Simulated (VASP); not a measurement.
# In2Se3 in VASP: relaxation of the atoms with PBE+D3(BJ)

Aim: the relaxation of the atoms of In2Se3 with PBE+D3(BJ).

Program: VASP 6.6.1. These are calculated values, not measurements. Logs are shortened: lines on timing, memory, paths and dates and some standing lists are left out, and cuts for length are marked.

### 1 Starting point

The cell holds a slab with vacuum, 5 atoms: a = 4.258 Å, b = 4.258 Å, c = 27.665 Å, α = 90.00°, β = 90.00°, γ = 120.00°.

The cell was built by a generator and needn't be a form met in nature.

### 2 Relaxation of the atoms, PBE+D3(BJ)

INCAR

```
  ALGO = Fast
  DIPOL = 0.5 0.5 0.500
  EDIFF = 1E-7
  EDIFFG = -0.02
  ENCUT = 520
  GGA = PE
  IBRION = 2
  IDIPOL = 3
  ISIF = 2
  ISMEAR = 0
  IVDW = 12
  KPAR = 2
  LASPH = T
  LCHARG = F
  LDIPOL = T
  LREAL = F
  LWAVE = F
  NELM = 120
  NSW = 90
  PREC = Accurate
  SIGMA = 0.04
```

KPOINTS

```
k-points
0
Gamma
  9 9 1
```

POSCAR

```
In2Se3
1.0
    3.6878305700      2.1291700200      0.0000000000
   -3.6878305700      2.1291700200      0.0000000000
    0.0000000000      0.0000000000     27.6647905100
Se In
3 2
Direct
    0.6666660000      1.0000000000      0.3780037800
    1.0000000000      0.6666660000      0.5099404300
    0.6666660000      1.0000000000      0.6219962200
    1.0000000000      0.6666660000      0.4177655100
    0.3333330000      0.3333330000      0.5713903800
```

Potentials or basis: VASP PAW PBE potentials, release 64 (Se, In_d).

Started as:

```bash
$ cat potpaw_PBE.64/Se/POTCAR potpaw_PBE.64/In_d/POTCAR > POTCAR
$ mpirun -np 2 vasp_std > vasp.out
```

OUTCAR:

```text
EDIFF = 1E-7
   EDIFFG = -0.02
   ENCUT = 520
   GGA = PE
   IBRION = 2
   ISIF = 2
   ISMEAR = 0
   IVDW = 12
   LASPH = T
   LREAL = F
   NELM = 120
   NSW = 90
   PREC = Accurate
 IVDW          = 12

 ion  position               nearest neighbor table
   1  0.667  0.000  0.378-   4 2.69   4 2.69   4 2.69
   2  0.000  0.667  0.510-   4 2.55   5 2.99   5 2.99   5 2.99
   3  0.667  0.000  0.622-   5 2.83   5 2.83   5 2.83
   4  0.000  0.667  0.418-   2 2.55   1 2.69   1 2.69   1 2.69
   5  0.333  0.333  0.571-   3 2.83   3 2.83   3 2.83   2 2.99   2 2.99   2 2.99

  LATTYP: Found a hexagonal cell.
 ALAT       =     4.2583399685
 C/A-ratio  =     6.4966138718

  Lattice vectors:

 A1 = (   3.6878305700,   2.1291700200,   0.0000000000)
 A2 = (  -3.6878305700,   2.1291700200,   0.0000000000)
 A3 = (   0.0000000000,   0.0000000000,  27.6647905100)

Analysis of symmetry for initial positions (statically):
=====================================================================
 Subroutine PRICEL returns:
 Original cell was already a primitive cell.

 Routine SETGRP: Setting up the symmetry group for a
 hexagonal supercell.

 Subroutine GETGRP returns: Found  6 space group operations
 (whereof  1 operations were pure point group operations)
 out of a pool of 24 trial point group operations.

The static configuration has the point symmetry C_1 .
 The point group associated with its full space group is C_3v.

Analysis of symmetry for dynamics (positions and initial velocities):
=====================================================================
 Subroutine PRICEL returns:
 Original cell was already a primitive cell.

 Routine SETGRP: Setting up the symmetry group for a
 hexagonal supercell.

 Subroutine GETGRP returns: Found  6 space group operations
 (whereof  1 operations were pure point group operations)
 out of a pool of 24 trial point group operations.

The dynamic configuration has the point symmetry C_1 .
 The point group associated with its full space group is C_3v.

 Subroutine INISYM returns: Found  6 space group operations
 (whereof  1 operations are pure point group operations),
 and found     1 'primitive' translations

----------------------------------------------------------------------------------------

                                     Primitive cell

  volume of cell :     434.4489

  direct lattice vectors                    reciprocal lattice vectors
     3.687830570  2.129170020  0.000000000     0.135581066  0.234833290  0.000000000
    -3.687830570  2.129170020  0.000000000    -0.135581066  0.234833290  0.000000000
     0.000000000  0.000000000 27.664790510     0.000000000  0.000000000  0.036147030

  length of vectors
     4.258339968  4.258339968 27.664790510     0.271162127  0.271162127  0.036147030

  position of ions in fractional coordinates (direct lattice)
     0.666666000  0.000000000  0.378003780
     0.000000000  0.666666000  0.509940430
     0.666666000  0.000000000  0.621996220
     0.000000000  0.666666000  0.417765510
     0.333333000  0.333333000  0.571390380

  ion indices of the primitive-cell ions
   primitive index   ion index
                 1           1
                 2           2
                 3           3
                 4           4
                 5           5

----------------------------------------------------------------------------------------

 KPOINTS: k-points

Automatic generation of k-mesh.
 Grid dimensions read from file:
 generate k-points for:    9    9    1

 Generating k-lattice:

  Cartesian coordinates                     Fractional coordinates (reciprocal lattice)
     0.015064563  0.026092588  0.000000000     0.111111111  0.000000000  0.000000000
    -0.015064563  0.026092588  0.000000000     0.000000000  0.111111111  0.000000000
     0.000000000  0.000000000  0.036147030     0.000000000  0.000000000  1.000000000

  Length of vectors
     0.030129125  0.030129125  0.036147030

  Shift w.r.t. Gamma in fractional coordinates (k-lattice)
     0.000000000  0.000000000  0.000000000

 Subroutine IBZKPT returns following result:
 ===========================================

 Found     12 irreducible k-points:

 Following reciprocal coordinates:
            Coordinates               Weight
  0.000000  0.000000  0.000000      1.000000
  0.111111 -0.000000  0.000000      6.000000
  0.222222  0.000000  0.000000      6.000000
  0.333333 -0.000000  0.000000      6.000000
  0.444444  0.000000  0.000000      6.000000
  0.111111  0.111111  0.000000      6.000000
  0.222222  0.111111  0.000000     12.000000
  0.333333  0.111111  0.000000     12.000000
  0.444444  0.111111  0.000000      6.000000
  0.222222  0.222222  0.000000      6.000000
  0.333333  0.222222  0.000000     12.000000
  0.333333  0.333333  0.000000      2.000000
   k-points           NKPTS =     12   k-points in BZ     NKDIM =     12   number of bands    NBANDS=     26
   number of dos      NEDOS =    301   number of ions     NIONS =      5
   total plane-waves  NPLWV = 215040
   dimension x,y,z NGX =    32 NGY =   32 NGZ =  210
   dimension x,y,z NGXF=    64 NGYF=   64 NGZF=  420
   ions per type =               3   2
   NGX,Y,Z   is equivalent  to a cutoff of  12.49, 12.49, 12.62 a.u.
   NGXF,Y,Z  is equivalent  to a cutoff of  24.99, 24.99, 25.24 a.u.
 SYSTEM =  unknown system
   PREC   = accura    normal or accurate (medium, high low for compatibility)
   ISTART =      0    job   : 0-new  1-cont  2-samecut
   ICHARG =      2    charge: 1-file 2-atom 10-const
   ISPIN  =      1    spin polarized calculation?
   LNONCOLLINEAR =      F non collinear calculations
   LSORBIT =      F    spin-orbit coupling
   LASPH  =      T    aspherical Exc in radial PAW
   ENCUT  =  520.0 eV  38.22 Ry    6.18 a.u.   7.92  7.92 51.44*2*pi/ulx,y,z
   NELM   =    120;   NELMIN=  2; NELMDL= -5     # of ELM steps
   EDIFF  = 0.1E-06   stopping-criterion for ELM
   LREAL  =      F    real-space projection
   EDIFFG = -.2E-01   stopping-criterion for IOM
   NSW    =     90    number of steps for IOM
   IBRION =      2    ionic relax: 0-MD 1-quasi-New 2-CG
   NFREE  =      1    steps in history (QN), initial steepest desc. (CG)
   ISIF   =      2    stress and relaxation
   ISYM   =      2    0-nonsym 1-usesym 2-fastsym
   POTIM  = 0.5000    time-step for ionic-motion
   TEBEG  =    0.0;   TEEND  =   0.0 temperature during run
   PSTRESS=    0.0 pullay stress
   NELECT =      44.0000    total number of electrons
   NUPDOWN=      -1.0000    fix difference up-down
   EMIN   =  10.00;   EMAX   =-10.00  energy-range for DOS
   EFERMI =   0.00;   METHOD = LEGACY
   ISMEAR =     0;   SIGMA  =   0.04  broadening in eV -4-tet -1-fermi 0-gaus
   EFERMI_NEDOS =   21; number of points for ismear=-14 and -15
   IALGO  =     68    algorithm
   IMIX   =      4    mixing-type and parameters
     AMIX     =   0.40;   BMIX     =  1.00
     AMIX_MAG =   1.60;   BMIX_MAG =  1.00
  volume/ion in A,a.u.               =      86.89       586.36
  Fermi-wavevector in a.u.,A,eV,Ry     =   0.763097  1.442043  7.922895  0.582316
  Thomas-Fermi vector in A             =   1.862703
   LORBIT       =      0    0 simple, 1 ext, 2 COOP (PROOUT), +10 PAW based schemes
   GGA     = PE    functional components
   LHFCALC =     F    Hartree Fock is set to
   AEXX    =    0.0000 exact exchange contribution
   IVDW    =    12    specifies the selected vdW correction
   LEPSILON=     F    determine dielectric tensor
   LRPA    =     F    only Hartree local field effects (RPA)
 conjugate gradient relaxation of ions
 non-spin polarized calculation
 RMM-DIIS sequential band-by-band and
 Gauss-broadening in eV      SIGMA  =   0.04
  energy-cutoff  :      520.00
  volume of cell :      434.45
 maximum number of plane-waves:     11766
 NGX is ok and might be reduce to    32
   NGX = 15   NGY = 15   NGZ =103

 dipolmoment           0.000000      0.000000     -0.000007 electrons x Angstroem

--------------------------------------- Ionic step        1  -------------------------------------------

 number of electron      44.0000000 magnetization

 Free energy of the ion-electron system (eV)
  ---------------------------------------------------
  ext. energy  EPLUGINS =         0.00000000
  ---------------------------------------------------
  free energy    TOTEN  =       -17.98399036 eV

  energy without entropy =      -17.98399036  energy(sigma->0) =      -17.98399036

------------------------ aborting loop because EDIFF is reached ----------------------------------------

 Edisp (eV)   -1.12754

 E8    (eV) :    -0.5257

  FORCE on cell =-STRESS in cart. coord.  units (eV):
  Direction    XX          YY          ZZ          XY          YZ          ZX
  --------------------------------------------------------------------------------------
  -------------------------------------------------------------------------------------
  Total      -4.51501    -4.51501    -2.17013     0.00000     0.00000     0.00000
  in kB     -16.65061   -16.65061    -8.00309     0.00000     0.00000     0.00000
  external pressure =      -13.77 kB  Pullay stress =        0.00 kB
[... 106 lines left out ...]
  FREE ENERGIE OF THE ION-ELECTRON SYSTEM (eV)
  ---------------------------------------------------
  free  energy   TOTEN  =       -19.1911725805 eV

  energy  without entropy=      -19.1911725805  energy(sigma->0) =      -19.19117258

[... ionic steps 4 to 7 ...]

--------------------------------------- Ionic step        8  -------------------------------------------

 number of electron      44.0000000 magnetization

------------------------ aborting loop because EDIFF is reached ----------------------------------------

 Edisp (eV)   -1.14694

 E8    (eV) :    -0.5351
[... 75 lines left out ...]
  energy  without entropy=      -19.2124067629  energy(sigma->0) =      -19.21240676

--------------------------------------- Ionic step       10  -------------------------------------------

 number of electron      43.9999999 magnetization

 dipolmoment           0.000000      0.000000      0.095009 electrons x Angstroem

 Free energy of the ion-electron system (eV)
  ---------------------------------------------------
  ext. energy  EPLUGINS =         0.00000000
  ---------------------------------------------------
  free energy    TOTEN  =       -18.06194336 eV

  energy without entropy =      -18.06194336  energy(sigma->0) =      -18.06194336

 E-fermi :  -2.7458     XC(G=0):  -3.3520

 val. band max:       -2.9248306581   @ k =   0.3333   0.3333   0.0000
 cond. band min:      -2.3568605488   @ k =   0.0000   0.0000   0.0000
 fundamental gap:      0.5679701093
 Fermi energy:        -2.7457926607

 k-point     1 :       0.0000    0.0000    0.0000
  band No.  band energies     occupation
      1     -17.4888      2.00000
      2     -17.3415      2.00000
      3     -17.3415      2.00000
      4     -17.2522      2.00000
      5     -17.2522      2.00000
      6     -16.6200      2.00000
[... 337 lines left out ...]
     25       1.3090      0.00000
     26       2.0066      0.00000

------------------------ aborting loop because EDIFF is reached ----------------------------------------

 vacuum level on the upper side and lower side of the slab       (xc-potential included)         0.448        -0.621

 Edisp (eV)   -1.15067

 E8    (eV) :    -0.5369

  FORCE on cell =-STRESS in cart. coord.  units (eV):
  Direction    XX          YY          ZZ          XY          YZ          ZX
  --------------------------------------------------------------------------------------
  -------------------------------------------------------------------------------------
  Total      -3.86873    -3.86873    -0.03048    -0.00000     0.00000     0.00000
  in kB     -14.26725   -14.26725    -0.11240    -0.00000     0.00000     0.00000
  external pressure =       -9.55 kB  Pullay stress =        0.00 kB
[... 20 lines left out ...]
  FREE ENERGIE OF THE ION-ELECTRON SYSTEM (eV)
  ---------------------------------------------------
  free  energy   TOTEN  =       -19.2126090389 eV

  energy  without entropy=      -19.2126090389  energy(sigma->0) =      -19.21260904

 reached required accuracy - stopping structural energy minimisation

 vacuum level on the upper side and lower side of the slab         3.481         2.394
```

It took 13 min on 2 MPI ranks of Intel Xeon Platinum 8488C (Sapphire Rapids), shared host; peak memory 0.62 GiB.

What came out:

```
Free energy                  : -19.2126 eV
Energy gained by relaxing    : 20.2 meV/atom
Ionic steps                  : 10
Largest force after relaxing : 0.003 eV/Å
Band gap on the k mesh       : 0.57 eV, indirect (least direct gap 0.83 eV)
Dispersion energy per atom   : -0.230 eV
```

Forces on the atoms (eV/Å):
```
Se   0.000  0.000  0.003
Se   0.000  0.000  0.001
Se   0.000  0.000 -0.001
In   0.000  0.000 -0.002
In   0.000  0.000 -0.001
```

The path:
```tsv
step	energy change (eV)	largest force (eV/Å)	pressure (GPa)
1	0.0000	0.8812	-1.38
2	-0.0489	0.5770	-1.33
3	-0.0796	0.2946	-1.23
4	-0.0797	0.3123	-1.23
5	-0.0879	0.2044	-1.20
6	-0.0923	0.2156	-1.15
7	-0.0978	0.1441	-1.08
8	-0.0983	0.1503	-1.05
9	-0.1009	0.0399	-0.98
10	-0.1011	0.0034	-0.95
```

Final structure:
```
Se In
1.0
     3.68783    2.12917    0.00000
    -3.68783    2.12917    0.00000
     0.00000    0.00000   27.66479
Se In
3 2
Direct
  0.66667 0.00000 0.37934
  0.00000 0.66667 0.51264
  0.66667 0.00000 0.61563
  0.00000 0.66667 0.42088
  0.33333 0.33333 0.57060
```

Levels at points of the mesh, in eV from the valence-band top:
| k point | band 20 | band 21 | band 22 | band 23 | band 24 | band 25 |
| --- | --- | --- | --- | --- | --- | --- |
| (0.00, 0.00, 0.00) | -0.46 | -0.27 | -0.27 | 0.57 | 1.50 | 3.43 |

Caveat: spin-orbit coupling is left out, which moves the levels of the heavy elements.
